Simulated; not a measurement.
Below is a relaxed structure of P. The cell was found from a structure generator's guess, not taken from experiment.

Level of theory: DFT PBE, scalar-relativistic, plane waves, PAW. Cutoff 420 eV, Γ-centred mesh, Gaussian smearing, no spin polarisation.

```xyz
8
Lattice="3.4072 0.0000 0.0000 -1.7036 2.9508 0.0000 0.0000 0.0000 11.8684" Properties=species:S:1:pos:R:3 pbc="T T T"
P     0.0000    0.0000    5.9342
P     0.0000    0.0000    0.0000
P     1.7036    0.9836    8.9013
P     0.0000    1.9672    2.9671
P     0.0000    1.9672   10.4590
P     1.7036    0.9836    4.5248
P     1.7036    0.9836    1.4094
P     0.0000    1.9672    7.3436
```

Energies count from the standard state of P at the same level. The references include black phosphorus.

**Question.** What space group does it have?

**Answer.** P6_3/mmc (No. 194). Conventional cell: a = 3.407 Å, c = 11.868 Å. P on a site of symmetry -3m is surrounded by 6 P at 2.42 Å; P on a site of symmetry -6m2 has 6 P at 2.51 Å; around P on a site of symmetry 3m lie 6 P at 2.42–2.51 Å.

**Question.** How far does it lie from the standard state of P?

**Answer.** +0.20 eV/atom. It lies above the standard state, so it could only be metastable.

**Question.** Is it a metal?

**Answer.** Yes, bands cross the Fermi level on the 12×12×4 mesh.

The last run used a 12×12×4 mesh (in the run's order of axes) for its 8-atom cell and Gaussian smearing of 0.10 eV. The reference form of P is held partly by dispersion forces, which this level lacks. Symmetry constrained the relaxation, so the result can be a saddle point.

Wall times with 8 atoms in the input, where recorded: PBE single point, 8.8 s; PBE cell relaxation (2 runs), 54 s to 2.6 min each. They ran on one thread of Arm Neoverse V1. Launch command: `dft run input.yaml --threads 1 --pin off --max-ram 2560MiB --backend cpu --events-out ev --progress --plain --runs-dir out`. The times give a sense of scale, and aren't a controlled comparison. The hosts were shared, and the program was a development build.
